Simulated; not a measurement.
An input:

```yaml
crystal:
  lattice:
    - [3.5048186278, 0.0, 0.0]
    - [-1.7524093139, 3.0352619674, 0.0]
    - [0.0, 0.0, 5.469675112]
  atoms:
    - { symbol: Lu, position: [0.3333333333, 0.6666666667, 0.25] }
    - { symbol: Lu, position: [0.6666666667, 0.3333333333, 0.75] }
hamiltonian:
  xc: r2scan
  pseudopotentials:
    kind: paw
    paw:
      Lu: "pseudopotentials/Lu.paw"
basis:
  ecutwfc: 500
  fft_grid_basis: typed
kpoints:
  mp_grid: { grid: [17, 17, 10], shift: [0, 0, 0] }
magnetization:
  spin_polarized: false
scf:
  occupations: { method: fermi_dirac, width: 0.1 }
```

and its output:

```
band count auto-derived: 31, from the close of a first SCF at 30 (N_el = 50.0; filled up to band 25; 30 by the electrons, moments and atoms)
Engine: dft, x86_64-unknown-linux-gnu
Pseudopotentials: kind: paw
Pseudopotential: Lu, paw, valence charge 25, recommended cutoff 500 eV (meta_gga) 
Functional definition: r2SCAN
  parameter k0 = 0.174
  parameter k1 = 0.065
  parameter a1 = 4.9479
  exchange = r2scan_x(k0 = k0, k1 = k1, a1 = a1)
  correlation = r2scan_c
Crystal: 2 atoms, lattice volume = 58.187 Å³
Basis set: ecut = 500 eV, 1459 PW (Γ), exchange–correlation on 108×108×160 points (64 copies of the dense FFT grid, shifted against one another)
Bands: 30, of which v1, the nominal top of the filled ones, is band 25 counted from 1 (24 counted from 0)
Symmetry: 24 space group operations
Space group: P63/mmc (ITA 194), of the structure as read, at distance tolerance 3.9e-5 Å
k-points: 198 of 2890
Non-local potential: Lu, projectors of the file, l = 0: 3, l = 1: 2, l = 2: 2, l = 3: 3
PAW form: soft (Blöchl's): semilocal exchange-correlation on the pseudo side does not see the compensation charge
PAW frozen core: Lu, regenerated for the run's functional (the file was generated under x = pbe(κ = 0.804, μ = 0.2195149727645171), c = pbe(β = 0.06672455060314922))
PAW one-centre angular grid: Lu, 974 points (default); XC on 160 Gauss nodes
Initial density: superposition of atomic densities (neutral atoms: chi_scale 0, normalization atom), corrected by the library's trained network
Initial wavefunctions: pseudopotential atomic-orbital guess
Functional: x = r2scan, c = r2scan; τ floored in thin density (d = 2e-4 eV/Å³)
SCF iter   1: F=—  HF=-29487.458309 eV  |F-HF|=—  |Δ(HF+E_count)|=         —  Δρ=9.27e-3  dr2=3.02e-2  dr2_τ=2.08e-2  ethr=1.77e-3  ⟨swp⟩=5.4  Hψ=23083  notcnv=0
SCF iter   2: F=—  HF=-29487.456373 eV  |F-HF|=—  |Δ(HF+E_count)|=   1.94e-3  Δρ=6.44e-3  dr2=1.07e-2  dr2_τ=4.45e-3  ethr=6.05e-5  ⟨swp⟩=3.8  Hψ=18867  notcnv=0
SCF iter   3: F=—  HF=-29487.445063 eV  |F-HF|=—  |Δ(HF+E_count)|=   1.13e-2  Δρ=3.56e-3  dr2=3.12e-3  dr2_τ=2.91e-4  ethr=2.14e-5  ⟨swp⟩=2.0  Hψ=12807  notcnv=0
SCF iter   4: F=—  HF=-29487.447331 eV  |F-HF|=—  |Δ(HF+E_count)|=   2.27e-3  Δρ=7.81e-4  dr2=3.19e-4  dr2_τ=1.21e-5  ethr=6.24e-6  ⟨swp⟩=2.0  Hψ=10947  notcnv=0
SCF iter   5: F=—  HF=-29487.447242 eV  |F-HF|=—  |Δ(HF+E_count)|=   8.88e-5  Δρ=2.36e-4  dr2=4.09e-5  dr2_τ=1.39e-6  ethr=6.39e-7  ⟨swp⟩=2.0  Hψ=10946  notcnv=0
SCF iter   6: F=—  HF=-29487.447249 eV  |F-HF|=—  |Δ(HF+E_count)|=   6.84e-6  Δρ=6.41e-5  dr2=1.37e-6  dr2_τ=4.98e-7  ethr=8.18e-8  ⟨swp⟩=2.0  Hψ=10315  notcnv=0
SCF iter   7: F=-29487.447245 eV  HF=-29487.447245 eV  |F-HF|=3.00e-8  |Δ(HF+E_count)|=   3.28e-6  Δρ=7.74e-6  dr2=1.94e-8  dr2_τ=4.06e-9  ethr=2.00e-10  ⟨swp⟩=4.4  Hψ=31378  notcnv=0
SCF 1, on 30 bands, converged in 7 iterations: F = -29487.447245 eV; the run's SCF on all bands comes behind
The result of the SCF on 30 bands, without forces or a stress, told ahead of the SCF on all bands, whose result is the run's:
SCF converged after 7 iterations
Free energy (F): -29487.447245 eV
Harris-Foulkes:  -29487.447245 eV  (|F-HF|=3.00e-8)
Internal energy: -29487.343960 eV  (E = F + TS)
E sigma→0 (E₀):  -29487.395602 eV
Entropy (-TS):   -0.103286 eV (-51.643 meV/atom)
Fermi energy:    13.645225 eV
--- Per-component energies (eV) ---
  E_band       = -30.807097
  E_kinetic    = 836.766206
  E_local      = -13462.258774  (includes V_loc(G=0)·N_el)
  E_nonlocal   = 1140.581140
  E_hartree    = 5640.016778
  E_xc         = -427.393339
  E_vxc        = -582.109013  (∫ρ·V_xc dr)
  E_paw        = -14767.599427  (= ΣΔE_a)
  E_vpaw       = 724.358689  (= ΣTr[D̂ρ^β])
  E_aug_tail   = 0.000026  (compensation charges beyond the density's cutoff)
  E_vtau       = 31.833532  (kinetic-family band-sum trace: ∫τ·v_τ [+ j·A + Jᵃ·Aᵃ] dr)
  E_ewald      = -8448.811615
  E_core_change = 1.355046  (= ΣΔE_core)
  E_smearing   = -0.103286  (= −TS)
  E_closure    = -0.000000  (closes the sum)
  Σ components = -29487.447245   (vs F -29487.447245, Δ=0.00e0)
--- Band table (eV; the first three rows and the last of 198) ---
  k-point 0: bands = ["-44.1505", "-44.1118", "-14.4844", "-14.0324", "-14.0324", "-13.9469", "-13.9469", "-13.9233", "7.3595", "8.6575", "8.6691", "8.6775", "8.7009", "8.7009", "8.7071", "8.7071", "8.7194", "8.7194", "8.7254", "8.7513", "8.7513", "8.7727", "8.7770", "11.2496", "14.1878", "16.0978", "16.0978", "16.5804", "16.8968", "16.8968"]
  k-point 1: bands = ["-44.1495", "-44.1128", "-14.4713", "-14.0304", "-14.0304", "-13.9490", "-13.9490", "-13.9378", "7.4373", "8.6548", "8.6734", "8.6756", "8.6940", "8.6940", "8.7152", "8.7152", "8.7158", "8.7158", "8.7250", "8.7542", "8.7542", "8.7728", "8.7769", "11.1412", "14.1855", "16.0484", "16.0484", "16.4917", "16.8203", "16.8203"]
  k-point 2: bands = ["-44.1468", "-44.1155", "-14.4334", "-14.0243", "-14.0243", "-13.9797", "-13.9551", "-13.9551", "7.6667", "8.6514", "8.6706", "8.6817", "8.6871", "8.6871", "8.7064", "8.7064", "8.7236", "8.7278", "8.7278", "8.7594", "8.7594", "8.7731", "8.7766", "10.8201", "14.2236", "15.9575", "15.9575", "16.2408", "16.6281", "16.6281"]
  k-point 197: bands = ["-44.1119", "-44.1119", "-14.3650", "-14.3650", "-14.2165", "-14.2165", "-14.0144", "-14.0144", "8.6949", "8.6949", "8.6987", "8.6987", "8.7033", "8.7033", "8.7111", "8.7111", "8.7213", "8.7213", "8.7270", "8.7270", "8.7530", "8.7530", "12.8749", "12.8749", "13.4398", "13.4398", "13.9777", "13.9777", "17.3496", "17.3496"]
Bands: 31, of which v1, the nominal top of the filled ones, is band 25 counted from 1 (24 counted from 0)
Initial density: handed on by an earlier stage of this run
iter 1 solved again at ethr=6.73e-9 eV; its pass at ethr=3.10e-3 eV (dr2=3.37e-6 eV) is discarded
SCF iter   1: F=—  HF=-29487.447246 eV  |F-HF|=—  |Δ(HF+E_count)|=         —  Δρ=8.24e-6  dr2=2.19e-8  dr2_τ=4.09e-9  ethr=6.73e-9  ⟨swp⟩=4.8  Hψ=48381  notcnv=0
SCF iter   2: F=-29487.447245 eV  HF=-29487.447245 eV  |F-HF|=1.95e-8  |Δ(HF+E_count)|=   2.12e-7  Δρ=4.88e-6  dr2=9.77e-9  dr2_τ=1.23e-9  ethr=4.38e-11  ⟨swp⟩=6.2  Hψ=26469  notcnv=0
SCF 2 converged in 2 iterations: F = -29487.447245 eV  dr2 = 9.77e-9
SCF converged after 9 iterations (7 of them on 30 bands)
Free energy (F): -29487.447245 eV
Harris-Foulkes:  -29487.447245 eV  (|F-HF|=1.95e-8)
Internal energy: -29487.343960 eV  (E = F + TS)
E sigma→0 (E₀):  -29487.395603 eV
Entropy (-TS):   -0.103286 eV (-51.643 meV/atom)
Fermi energy:    13.645243 eV
--- Per-component energies (eV) ---
  E_band       = -30.791951
  E_kinetic    = 836.765749
  E_local      = -13462.237515  (includes V_loc(G=0)·N_el)
  E_nonlocal   = 1140.593152
  E_hartree    = 5639.999377
  E_xc         = -427.393181
  E_vxc        = -582.108828  (∫ρ·V_xc dr)
  E_paw        = -14767.614999  (= ΣΔE_a)
  E_vpaw       = 724.354238  (= ΣTr[D̂ρ^β])
  E_aug_tail   = 0.000026  (compensation charges beyond the density's cutoff)
  E_vtau       = 31.833513  (kinetic-family band-sum trace: ∫τ·v_τ [+ j·A + Jᵃ·Aᵃ] dr)
  E_ewald      = -8448.811615
  E_core_change = 1.355046  (= ΣΔE_core)
  E_smearing   = -0.103286  (= −TS)
  E_closure    = -0.000000  (closes the sum)
  Σ components = -29487.447245   (vs F -29487.447245, Δ=0.00e0)
--- Band table (eV; the first three rows and the last of 198) ---
  k-point 0: bands = ["-44.1503", "-44.1116", "-14.4842", "-14.0323", "-14.0323", "-13.9468", "-13.9468", "-13.9231", "7.3595", "8.6580", "8.6696", "8.6780", "8.7014", "8.7014", "8.7075", "8.7075", "8.7198", "8.7198", "8.7259", "8.7517", "8.7517", "8.7731", "8.7775", "11.2497", "14.1878", "16.0978", "16.0978", "16.5804", "16.8969", "16.8969", "17.4483"]
  k-point 1: bands = ["-44.1494", "-44.1126", "-14.4712", "-14.0302", "-14.0302", "-13.9489", "-13.9489", "-13.9377", "7.4373", "8.6553", "8.6739", "8.6761", "8.6944", "8.6944", "8.7156", "8.7156", "8.7162", "8.7162", "8.7255", "8.7547", "8.7547", "8.7732", "8.7774", "11.1412", "14.1855", "16.0484", "16.0484", "16.4917", "16.8203", "16.8203", "17.5866"]
  k-point 2: bands = ["-44.1466", "-44.1153", "-14.4333", "-14.0242", "-14.0242", "-13.9796", "-13.9550", "-13.9550", "7.6667", "8.6518", "8.6711", "8.6821", "8.6876", "8.6876", "8.7068", "8.7068", "8.7240", "8.7282", "8.7282", "8.7599", "8.7599", "8.7735", "8.7771", "10.8201", "14.2236", "15.9575", "15.9575", "16.2408", "16.6281", "16.6281", "17.9379"]
  k-point 197: bands = ["-44.1117", "-44.1117", "-14.3649", "-14.3649", "-14.2164", "-14.2164", "-14.0143", "-14.0143", "8.6954", "8.6954", "8.6992", "8.6992", "8.7037", "8.7037", "8.7116", "8.7116", "8.7217", "8.7217", "8.7275", "8.7275", "8.7534", "8.7534", "12.8749", "12.8749", "13.4398", "13.4398", "13.9777", "13.9777", "17.3496", "17.3496", "19.3969"]
```

Timing: the run behind this (2 atoms in its input) took 78 s of wall time on one thread (processor not recorded). The program was a development build.
